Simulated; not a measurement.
Method: DFT PBE, scalar-relativistic, plane waves, PAW. Settings: cutoff 420 eV, Γ-centred meshes spaced at most about 0.3 Å⁻¹, and about 0.25 Å⁻¹ or finer for metals (2π included), Gaussian smearing. No spin polarisation.

Temperature and zero-point effects are left out.

Compare these two cells of Li2HRh2, each relaxed at this level.

1. Space group P-3m1 (No. 164), trigonal, a = 2.698 Å, c = 9.051 Å. Around Li lie 3 H at 1.95 Å, 9 Li at 2.70–2.81 Å and 3 Rh at 2.75 Å; around H lie 6 Li at 1.95 Å; around Rh lie 9 Rh at 2.68–2.70 Å and 3 Li at 2.75 Å.

2. Space group P6_3/mmc (No. 194), hexagonal, a = 2.847 Å, c = 17.035 Å. Li has 6 Rh at 2.67–2.71 Å, 3 H at 2.71 Å and 6 Li at 2.85 Å; H has 3 Rh at 1.64 Å and 6 Li at 2.71 Å; around Rh on a site of symmetry -6m2 lie 3 H at 1.64 Å, 6 Li at 2.71 Å and 6 Rh at 2.85 Å; around Rh on a site of symmetry -3m lie 6 Li at 2.67 Å and 6 Rh at 2.85 Å.

**Question.** Which would you expect to be lower, and how large is the difference?

**Answer.** Cell 1 is lower, by 21 meV/atom. Cell 1 has space group P-3m1 (No. 164), 11.4 Å³/atom and no gap on its mesh; cell 2 has space group P6_3/mmc (No. 194), 12.0 Å³/atom and no gap. Counting Li or Rh atoms around H (for each partner element, those within 1.25 times its shortest distance or 1.15 times the sum of covalent radii, where it is the nearest in units of that sum or under 1.3), cell 1 has H 6 and cell 2 has H 3. The denser one is the lower, and pressure would at first widen the difference. Both come from invented guesses.

The k mesh leaves some 4 meV/atom of noise in the energy of each metallic cell. With hydrogen, zero-point motion can shift such differences by 10 meV/atom or more. Cells relaxed within their symmetry can be saddle points.
